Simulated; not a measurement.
## KMgH₃N₂ at a changed volume — K-41 NMR of the central transition

Cell: an entry of the Crystallography Open Database (COD), relaxed with r2SCAN at fixed cell and then changed (volume scaled by 1.04, ions relaxed).

```cif
data_KMgH3N2
_symmetry_space_group_name_H-M 'Pnma'
_symmetry_Int_Tables_number 62
_cell_length_a 9.4727
_cell_length_b 3.7113
_cell_length_c 10.0202
_cell_angle_alpha 90.000
_cell_angle_beta 90.000
_cell_angle_gamma 90.000
loop_
_atom_site_label
_atom_site_type_symbol
_atom_site_symmetry_multiplicity
_atom_site_Wyckoff_symbol
_atom_site_fract_x
_atom_site_fract_y
_atom_site_fract_z
K K 4 c 0.2415 0.7500 0.1777
Mg Mg 4 c 0.0407 0.2500 0.3999
H9 H 4 c 0.2318 0.7500 0.4657
H13 H 8 d 0.4639 0.0364 0.3577
N21 N 4 c 0.1240 0.7500 0.4602
N25 N 4 c 0.4986 0.2500 0.3030
```

One atom of each set is listed.

All values are calculated (DFT, r2SCAN, plane waves and PAW, scalar-relativistic, 500 eV cutoff, Γ-centred 3×8×3 k-points, Fermi–Dirac smearing 0.02 eV), not measured.

K-41 has I = 3/2 and Q = 73.40 mb (Pyykkö 2018); at 18.8 T its Larmor frequency is ν₀ = 20.5 MHz. Only the quadrupole interaction is simulated: positions count from each site's isotropic chemical shift, and shift anisotropy, dipolar and J coupling are left out.

Q: Simulate the second-order pattern (static powder, Gaussian broadening 5 kHz) of site K (7 N at 2.96–3.31 Å).

A: The calculation gives C_Q = 3.21 MHz and η = 0.99, so ν_Q = 1.60 MHz and the centre of gravity lies at -811 ppm (-16.6 kHz).

```csv
offset (kHz),height
-91.4,0
-87.8,1
-84.1,8
-80.5,19
-76.9,23
-73.3,23
-69.7,24
-66.0,25
-62.4,26
-58.8,26
-55.2,27
-51.6,28
-47.9,29
-44.3,30
-40.7,32
-37.1,33
-33.5,35
-29.8,37
-26.2,39
-22.6,42
-19.0,45
-15.4,49
-11.8,54
-8.1,63
-4.5,78
-0.9,100
2.7,92
6.3,72
10.0,51
13.6,31
17.2,26
20.8,25
24.4,23
28.1,22
31.7,21
35.3,20
38.9,17
42.5,7
46.1,1
49.8,0
```

The run behind this (28 atoms in its input) took 3.3 min (wall time) on 2 threads of Arm Neoverse V2, with a peak memory of 2 GiB. The command was `dft run input.yaml --threads 2 --pin off --max-ram 5120MiB --backend cpu --events-out ev --progress --plain --runs-dir out`. The host was shared, so the time is rough. The program was a development build.
